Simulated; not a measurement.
## Trial structures of SnSbS2: starts and ends

The calculation used an electronic-structure code, DFT PBE, scalar-relativistic, plane waves, PAW. All cells share a 420 eV cutoff and Γ-centred k meshes spaced at most about 0.3 Å⁻¹ (about 0.25 or finer for metals, 2π included). No spin polarisation in the final relaxations.

Each guess was relaxed in cell and atoms at zero pressure, within the symmetry of its start. All energies are static (0 K, no zero-point motion). Coordination counts S or Sb atoms around Sn (for each partner element, those within 1.25 times its shortest distance or 1.15 times the sum of covalent radii, where it is the nearest in units of that sum or under 1.3; a plus sign parts groups by distance over the sum of covalent radii; the shortest distance is added where it exceeds 1.18 times the sum of covalent radii).

```json
{"guess": "1", "made from": "RbGdSe2 type", "start group": "R-3m", "V start (Å³/atom)": "26.1", "end group": "R-3m", "V end (Å³/atom)": "23.9", "coordination at the end": "Sn 6 from 3.0 Å", "gap on mesh (eV)": "0", "E over the lowest end (meV/atom)": "4"}
{"guess": "2", "made from": "AgSbTe2 type", "start group": "P4/mmm", "V start (Å³/atom)": "24.6", "end group": "P4/mmm", "V end (Å³/atom)": "24.7", "coordination at the end": "Sn 6 from 2.9 Å", "gap on mesh (eV)": "0", "E over the lowest end (meV/atom)": "0"}
{"guess": "3", "made from": "NiSn2Au type", "start group": "P-3m1", "V start (Å³/atom)": "23.9", "end group": "?", "V end (Å³/atom)": "?", "coordination at the end": "?", "gap on mesh (eV)": "?", "E over the lowest end (meV/atom)": "?"}
{"guess": "4", "made from": "ZnSnP2 type", "start group": "P-4m2", "V start (Å³/atom)": "28.7", "end group": "P-4m2", "V end (Å³/atom)": "24.6", "coordination at the end": "Sn 4+4 from 3.0 Å", "gap on mesh (eV)": "0", "E over the lowest end (meV/atom)": "47"}
```

Guess 3 as it starts:

```
CELL_PARAMETERS angstrom
4.40735 0.00000 0.00000
-2.20367 3.81688 0.00000
0.00000 0.00000 5.67765
ATOMIC_POSITIONS crystal
Sn 0.00000 0.00000 0.00000
Sb 0.00000 0.00000 0.50000
S 0.33333 0.66667 0.21033
S 0.66667 0.33333 0.78967
```

Problem. Predict the end of this guess and its energy over the lowest end.

Solution. It ends in space group P-3m1 (No. 164), with a = 3.796 Å, c = 7.773 Å, 24.2 Å³/atom and no gap. It lies 56 meV/atom over the lowest end, above guess 4 and so the highest of the set. Counting S or Sb atoms around Sn, this end has Sn 6 from 3.0 Å and the lowest (guess 2) has Sn 6 from 2.9 Å.

```
CELL_PARAMETERS angstrom
3.79582 0.00000 0.00000
-1.89791 3.28728 0.00000
0.00000 0.00000 7.77349
ATOMIC_POSITIONS crystal
Sn 0.00000 0.00000 0.00000
Sb 0.00000 0.00000 0.50000
S 0.33333 0.66667 0.26738
S 0.66667 0.33333 0.73262
```

Formation energies are uncorrected and refer to the elements' standard structures at the same level. The references include grey tin.

Problem. Is the lowest end bound against the elements?

Solution. Yes: its formation energy is −0.16 eV/atom. It lies below the elements, which doesn't yet make it stable against other compounds or structures.

The k mesh leaves some 4 meV/atom of noise in the energy of each metallic cell. These runs have no spin–orbit coupling, which can matter for Sb. In P4/mmm, R-3m, P-4m2, P-3m1 an odd number of electrons in the primitive cell allows no gap without spin; a larger cell or a magnetic state could open one. The reference form of S is held partly by dispersion forces, which this level lacks. Cells relaxed within their symmetry can be saddle points. A lower structure may well exist outside this small set. Some candidate types were left out of the draw beforehand, so a known form may be missing.

Run times: 4 of the runs behind this (PBE cell relaxation; inputs of 4 atoms) needed 80 s to 3.3 min of wall time each, on one thread of Arm Neoverse V2. Launch command: `dft run input.yaml --threads 1 --pin off --max-ram 2560MiB --backend cpu --events-out ev --progress --plain --runs-dir out`. The hosts were shared with other jobs. The program was a development build.
